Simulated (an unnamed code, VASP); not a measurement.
# InSe: VASP beside the unnamed code, part 2 of 2

Wanted: the spread between two codes on one cell, functional and k mesh. The cell is taken from a series of runs on this material, whose earlier steps may have relaxed, scaled, displaced or heated it; both programs get it as it stands.

VASP 6.6.1 and the unnamed code.

So far: Set-up; VASP: single point, PBEsol, spin-orbit coupling.

### 3. The unnamed code: single point, PBEsol, spin-orbit coupling

Level of this step: the unnamed code beside VASP: Kohn-Sham DFT, plane waves, PBEsol, spin-orbit coupling (unnamed code).

The unnamed code runs on its PAW fully relativistic soft_1 files.

The same cell, functional, mesh and smearing now go to the unnamed code, which takes its cutoff from its data sets.

Input file input.yaml:

```yaml
crystal:
  lattice:
    - [3.9571660273, 0.0, 0.0]
    - [-1.9785830136, 3.4270063066, 0.0]
    - [0.0, 0.0, 50.1]
  atoms:
    - { symbol: In, position: [0.3333333333, 0.6666666667, 0.4467282312] }
    - { symbol: In, position: [0.3333333333, 0.6666666667, 0.3917902105] }
    - { symbol: Se, position: [0.6666666667, 0.3333333333, 0.4725205434] }
    - { symbol: Se, position: [0.6666666667, 0.3333333333, 0.3659201593] }
    - { symbol: In, position: [0.0, 0.0, 0.6082083365] }
    - { symbol: In, position: [0.0, 0.0, 0.5532742496] }
    - { symbol: Se, position: [0.3333333333, 0.6666666667, 0.6340798407] }
    - { symbol: Se, position: [0.3333333333, 0.6666666667, 0.5275149066] }
  periodic: [true, true, false]
kpoints:
  mp_grid: { grid: [6, 6, 1] }
  band_path:
    path:
      - [0.0, 0.0, 0.0]
      - [0.5, 0.0, 0.0]
      - [0.3333333333, 0.3333333333, 0.0]
      - [0.0666666667, 0.0666666667, 0.0]
    npoints: 1
hamiltonian:
  xc: pbesol
  pseudopotentials: { kind: paw_fr, paw: { folder: soft_1 }, xc_functional: pbe }
scf:
  occupations: { method: fermi_dirac, width: 0.02 }
  n_extra_bands: 12
magnetization:
  noncollinear: true
  spin_orbit: true
output:
  eigenvalues: true
  forces: true
  stress: true
  write_density: true
  write_potential: true
  elf: true
  volumetric_format: npy
```

Run with:

```
> dft run input.yaml --threads 2 --pin off --max-ram 92160MiB --backend cuda --events-out ev --progress --plain --runs-dir out --devices 1 --max-vram 13GiB
```

Numbers of over 12 decimals in the logs are rounded to 6 here.

Log:

```text
scf.n_extra_bands = 12 over 116 filled bands (N_el = 116.0): the run solves 128 bands
GPUs: using 1 of 1 available (devices: 1).
Engine: dft, x86_64-unknown-linux-gnu
Pseudopotentials: kind: paw_fr
Pseudopotential: In, paw, valence charge 13, recommended cutoff 420 eV (normal), soft_1/In.paw
Pseudopotential: Se, paw, valence charge 16, recommended cutoff 420 eV (normal), soft_1/Se.paw
Functional definition: PBEsol
  exchange = pbesol_x
  correlation = pbesol_c
non-collinear run that drives no moment, with spin-orbit: no starting moment large enough to seed its density (crystal.atoms[].spin), no starting occupations that ask for one, no magnetisation constraint and no magnetic field, so the semilocal B_xc is pinned to zero
device memory: the entry about to start is reckoned to put 7.0 GiB on a device that reports 57.0 GiB free (of which the cap on the GPU budget leaves the run 13.0 GiB)
GPU FFT provider: cuFFT
GPU libraries: cuBLAS 13.8.2, cuFFT 12.4.0, cuSOLVER 12.3.4
Crystal: 8 atoms, lattice volume = 679.418 Å³
Basis set: ecut = 420 eV, 13463 PW (Γ), exchange–correlation on 54×54×720 points (8 copies of the dense FFT grid, shifted against one another)
Bands: 128, of which v1, the nominal top of the filled ones, is band 116 counted from 1 (115 counted from 0)
Symmetry: 6 space group operations + 6 with time reversal
Magnetic group: BNS 156.50 (UNI 1280), of the structure as read, at distance tolerance 8.8e-5 Å
k-points: 7 of 36 (time reversal used)
Projection manifold: j_resolved (fully-relativistic pseudo-atomic orbitals)
Non-local potential: In, projectors of the file, resolved by j, l = 0: 2, l = 1: 4, l = 2: 4, l = 3: 2
Non-local potential: Se, projectors of the file, resolved by j, l = 0: 2, l = 1: 4, l = 2: 6, l = 3: 2
PAW form: soft (Blöchl's): semilocal exchange-correlation on the pseudo side does not see the compensation charge
PAW frozen core: In, regenerated for the run's functional, and the local potential with it (the file was generated under x = pbe(κ = 0.804, μ = 0.219515), c = pbe(β = 0.066725))
PAW frozen core: Se, regenerated for the run's functional, and the local potential with it (the file was generated under x = pbe(κ = 0.804, μ = 0.219515), c = pbe(β = 0.066725))
PAW one-centre angular grid: In, 590 points (default); XC on 64 Gauss nodes
PAW one-centre angular grid: Se, 590 points (default); XC on 64 Gauss nodes
Initial density: superposition of atomic densities (neutral atoms: chi_scale 0, normalization atom)
Initial wavefunctions: pseudopotential atomic-orbital guess
GPU buffer pool allocated for 262440 grid points (all kernels)
GPU transforms: local potential and band sums: pruned to the plane-wave sphere, on 25×27×360
Functional: x = pbesol(κ = 0.804, μ = 0.123457), c = pbesol(β = 0.046)
iter 1 solved again at ethr=2.89e-3 eV; its pass at ethr=3.10e-3 eV (dr2=3.35e0 eV) is discarded
SCF iter   1: F=—  HF=-43811.520964 eV  |F-HF|=—  |Δ(HF+E_count)|=         —  Δρ=1.67e-2  dr2=3.34e0  dr2_m=0.00e0 (ungated)  ethr=2.89e-3  |M|=0.00e0 ∫|m|=0.00e0 μB  |m|>n=0.0e0 m-floor=0.0e0 τ_xc=0.0e0  β_m=0.30  ⟨swp⟩=1.0  Hψ=6449  notcnv=0
preconditioner: auto → Resta (q_TF=auto, 2.032 Å⁻¹)  ε∞=2.0  [insulator: Δε(μ)=1.302 eV  Ē_g=12.471 eV  σ=0.020 eV  W_gap=1.00  n_scr=110 (ndim 8)  ℏωp=12.4 eV  f_vac=0.661  D(μ)=0.00/eV (n_scr^D=0)  ε∞_Penn≈2.0  vacuum switching on, ρ_ref=1.1e-2 e/Å³]
spin=Noncollinear: Resta preconditioning applied to the charge; magnetization (m_x, m_y, m_z) channels mix plain (no charge-response kernel on spin).
SCF iter   2: F=—  HF=-43810.788413 eV  |F-HF|=—  |Δ(HF+E_count)|=   7.33e-1  Δρ=1.05e-2  dr2=8.68e-1  dr2_m=0.00e0 (ungated)  ethr=2.88e-3  |M|=0.00e0 ∫|m|=0.00e0 μB  |m|>n=0.0e0 m-floor=0.0e0 τ_xc=0.0e0  β_m=0.44  ⟨swp⟩=2.7  Hψ=1140  notcnv=0
SCF iter   3: F=—  HF=-43810.647564 eV  |F-HF|=—  |Δ(HF+E_count)|=   1.41e-1  Δρ=4.94e-3  dr2=1.17e-1  dr2_m=0.00e0 (ungated)  ethr=7.48e-4  |M|=0.00e0 ∫|m|=0.00e0 μB  |m|>n=0.0e0 m-floor=0.0e0 τ_xc=0.0e0  β_m=0.50  ⟨swp⟩=2.6  Hψ=1687  notcnv=0  defer=32
SCF iter   4: F=—  HF=-43810.634519 eV  |F-HF|=—  |Δ(HF+E_count)|=   1.30e-2  Δρ=1.68e-3  dr2=2.32e-2  dr2_m=0.00e0 (ungated)  ethr=1.01e-4  |M|=0.00e0 ∫|m|=0.00e0 μB  |m|>n=0.0e0 m-floor=0.0e0 τ_xc=0.0e0  β_m=0.56  ⟨swp⟩=3.4  Hψ=1664  notcnv=0  defer=32
SCF iter   5: F=—  HF=-43810.639717 eV  |F-HF|=—  |Δ(HF+E_count)|=   5.20e-3  Δρ=7.22e-4  dr2=5.14e-2  dr2_m=0.00e0 (ungated)  ethr=2.00e-5  |M|=0.00e0 ∫|m|=0.00e0 μB  |m|>n=0.0e0 m-floor=0.0e0 τ_xc=0.0e0  β_m=0.41  ⟨swp⟩=3.3  Hψ=1533  notcnv=0  defer=32
SCF iter   6: F=—  HF=-43810.634561 eV  |F-HF|=—  |Δ(HF+E_count)|=   5.16e-3  Δρ=2.81e-4  dr2=4.56e-4  dr2_m=0.00e0 (ungated)  ethr=2.00e-5  |M|=0.00e0 ∫|m|=0.00e0 μB  |m|>n=0.0e0 m-floor=0.0e0 τ_xc=0.0e0  β_m=0.63  ⟨swp⟩=2.3  Hψ=1228  notcnv=0  defer=32
[...]
SCF converged after 12 iterations
Magnetization: |M| = 0.0000 μB,  M = (+0.0000, +0.0000, +0.0000) μB
Absolute magnetization: 0.0000 μB (∫|m|)
  site 0: m = (+0.0000, +0.0000, +0.0000) μB, |m| = 0.0000 μB  (R = 1.08 Å)
  site 1: m = (+0.0000, +0.0000, +0.0000) μB, |m| = 0.0000 μB  (R = 1.08 Å)
  site 2: m = (+0.0000, +0.0000, +0.0000) μB, |m| = 0.0000 μB  (R = 1.08 Å)
  site 3: m = (+0.0000, +0.0000, +0.0000) μB, |m| = 0.0000 μB  (R = 1.08 Å)
  site 4: m = (+0.0000, +0.0000, +0.0000) μB, |m| = 0.0000 μB  (R = 1.08 Å)
  site 5: m = (+0.0000, +0.0000, +0.0000) μB, |m| = 0.0000 μB  (R = 1.08 Å)
  site 6: m = (+0.0000, +0.0000, +0.0000) μB, |m| = 0.0000 μB  (R = 1.08 Å)
  site 7: m = (+0.0000, +0.0000, +0.0000) μB, |m| = 0.0000 μB  (R = 1.08 Å)
Free energy (F): -43810.634669 eV
Harris-Foulkes:  -43810.634669 eV  (|F-HF|=2.93e-8)
Internal energy: -43810.634669 eV  (E = F + TS)
E sigma→0 (E₀):  -43810.634669 eV
Fermi energy:    -5.021634 eV
--- Per-component energies (eV) ---
  E_band       = -3276.249802
  E_kinetic    = 1320.326078
  E_local      = -662066.306238  (includes V_loc(G=0)·N_el)
  E_nonlocal   = -94.106734
  E_hartree    = 330076.787947
  E_xc         = -904.826854
  E_vxc        = -719.514967  (∫ρ·V_xc dr)
  E_paw        = -24908.983800  (= ΣΔE_a)
  E_vpaw       = -1870.257013  (= ΣTr[D̂ρ^β])
  E_aug_tail   = -0.000929  (compensation charges beyond the density's cutoff)
  E_ewald      = 312761.472427
  E_core_change = 5.003435  (= ΣΔE_core)
  E_smearing   = -0.000000  (= −TS)
  E_closure    = 0.000000  (closes the sum)
  Σ components = -43810.634669   (vs F -43810.634669, Δ=0.00e0)
--- Forces (eV/Å), atoms counted from 1 ---
  atom   1  In    -0.00000000    -0.00000000    -0.03861500
  atom   2  In    -0.00000000    -0.00000000    -0.04715632
  atom   3  Se    -0.00000000    -0.00000000    -0.00579992
  atom   4  Se     0.00000000    -0.00000000    -0.05865466
  atom   5  In    -0.00000000    -0.00000000     0.04673464
  atom   6  In    -0.00000000    -0.00000000     0.03577182
  atom   7  Se     0.00000000     0.00000000     0.05877290
  atom   8  Se     0.00000000     0.00000000     0.00895892
  max |Σ_I F_I| component: 1.24e-5 eV/Å
--- 2D stress c σ (N/m, compression-positive) ---
        2.366347       0.000000       0.000000
       -0.000000       2.366347       0.000000
        0.000000       0.000000       0.000000
  P = ½ c Tr σ = 2.3663 N/m
--- Band table (eV; the first three rows and the last of 7) ---
  k-point 0: bands = [... 112 lower, -6.1185, -6.1185, -5.6507, -5.6507, -4.4584, -4.4584, -3.6673, -3.6673, ... 8 higher]
  k-point 1: bands = [... 112 lower, -6.1838, -6.1826, -5.6251, -5.6184, -3.3765, -3.3758, -3.1200, -3.1138, ... 8 higher]
  k-point 2: bands = [... 112 lower, -6.4782, -6.4670, -6.2774, -6.2691, -3.7222, -3.7154, -3.4731, -3.4691, ... 8 higher]
  k-point 6: bands = [... 112 lower, -7.1973, -7.1021, -6.9482, -6.8918, -3.6604, -3.6263, -3.5264, -3.5121, ... 8 higher]
```

Run time: 15 s. Hardware: 1 × NVIDIA H100 80GB HBM3 (shared by up to 6 runs) with 2 threads of AMD EPYC 7R13 (Zen 3), shared host; peak memory 1.8 GiB.

Reading the cycles: dr2 is the Hartree energy of the density residual (eV), the measure of convergence; HF is the Harris–Foulkes estimate of the energy, which meets the free energy F at convergence.

### 4. Side by side

Known differences besides the potentials themselves: spin-orbit coupling enters by fully relativistic files in the unnamed code and inside the spheres in VASP; the unnamed code cuts the interaction across the vacuum, VASP repeats the sheet with a dipole correction (LDIPOL); the data sets hold 116 valence electrons in the unnamed code (on its PAW fully relativistic soft_1 files) and 76 in VASP; the cutoff is 420 eV in the unnamed code and 400 eV in VASP; the unnamed code makes its cores anew for this functional, VASP keeps those of its PBE data sets. Total energies have different zeros and are not compared.

Both answers:

| quantity | unnamed code | VASP | difference |
| --- | --- | --- | --- |
| gap on the k mesh (eV) | 1.160 | 1.149 | +0.011 |

Forces (eV/Å; atoms numbered as in POSCAR):

| atom | unnamed code x, y, z | VASP x, y, z |
| --- | --- | --- |
| In1 | 0.000, 0.000, -0.039 | 0.000, 0.000, -0.060 |
| In2 | 0.000, 0.000, -0.047 | 0.000, 0.000, -0.029 |
| In3 | 0.000, 0.000, 0.047 | 0.000, 0.000, 0.028 |
| In4 | 0.000, 0.000, 0.036 | 0.000, 0.000, 0.056 |
| Se5 | 0.000, 0.000, -0.006 | 0.000, 0.000, 0.018 |
| Se6 | 0.000, 0.000, -0.059 | 0.000, 0.000, -0.082 |
| Se7 | 0.000, 0.000, 0.059 | 0.000, 0.000, 0.083 |
| Se8 | 0.000, 0.000, 0.009 | 0.000, 0.000, -0.014 |

The forces differ by 13 meV/Å r.m.s., which is 41.0 % of the r.m.s. force of 0.031 eV/Å (both taken over all components). A gap on the mesh is an upper bound, since the band edges may lie between its points. Where the cell holds vacuum, a pressure given here is an average over it and none of the material.

### 5. Further runs

Further runs change the set-up of one program: the unnamed code's method, potentials or start, or VASP's data sets, cutoff or form of LDA. The table gives the unnamed code less VASP for each quantity, since a change that brings one quantity closer may part another.

| run | r.m.s. force difference (meV/Å) | gap on the k mesh (eV) |
| --- | --- | --- |
| as above | 13 | 0.011 |
| VASP with the data sets In_sv_GW and Se and a cutoff of 520 eV | 11 | 0.011 |

### 6. What came out

```yaml
r_m_s_force_difference_single_point_pbesol_spin_orbit_coupling: 13 meV/Å
```

**Reading.** The r.m.s. force difference is 13 meV/Å (single point, PBEsol, spin-orbit coupling), at about the 12 meV/Å picked in this series as the mark of a large difference. The data sets hold unlike numbers of valence electrons (116 in the unnamed code and 76 in VASP), so part of the differences may come from the potentials. For single point, PBEsol, spin-orbit coupling, no further run moves any of the tabulated differences by more than a quarter of its size. Such differences can come from data sets, numerical settings and the points named under the comparisons, not from the functional's error against experiment.

[Lines on the potential files, build, host, timing and source positions are cut from VASP's logs without a mark.]

[Logs are printed without paths, hosts, clocks, repeated set-up lines and the standing remarks that a program may print on its own settings, such as how far it seeks lower states.]

[Hosts, paths, dates, database ids (printed as entryN), source tags and the programs' standing remarks are cut or masked in the printed files.]

[VASP runs that did not converge can be left out without a line of their own.]
